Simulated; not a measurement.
# Structure relaxation of KMg2Ti

These are results of an electronic-structure code, DFT PBE, scalar-relativistic, plane waves, PAW, not measurements. Cutoff 420 eV, Γ-centred k mesh, Gaussian smearing, no spin polarisation in the final step.

This is the end of a relaxation of cell and atoms.

```
K Mg Ti
1.0
     5.77255    0.00000    0.00000
     0.00000    5.77255    0.00000
     0.00000    0.00000    3.07886
K Mg Ti
1 2 1
Direct
  0.50000 0.50000 0.00000
  0.00000 0.50000 0.50000
  0.50000 0.00000 0.50000
  0.00000 0.00000 0.00000
```

The zero of energy is the elements' standard structures at the same level; no fitted shifts are applied.

What space group does it have?

P4/mmm (No. 123). Conventional cell: a = 5.773 Å, c = 3.079 Å. K is coordinated by 2 K at 3.08 Å and 8 Mg at 3.27 Å; Mg has 2 Mg at 3.08 Å, 4 K at 3.27 Å and 4 Ti at 3.27 Å; Ti has 2 Ti at 3.08 Å and 8 Mg at 3.27 Å.

What is its formation energy per atom?

0.57 eV/atom.

Is it a metal?

Yes, bands cross the Fermi level on the 8×8×16 mesh.

The final run used a 8×8×16 mesh on its 4-atom cell and 0.10 eV smearing. The k mesh leaves about 4 meV/atom of noise in metals. The cell came from a trial start, so KMg2Ti may not exist in this structure.

Cost: 4 runs of about 1.5 core-minutes in all, on Arm Neoverse V2 (shared hosts).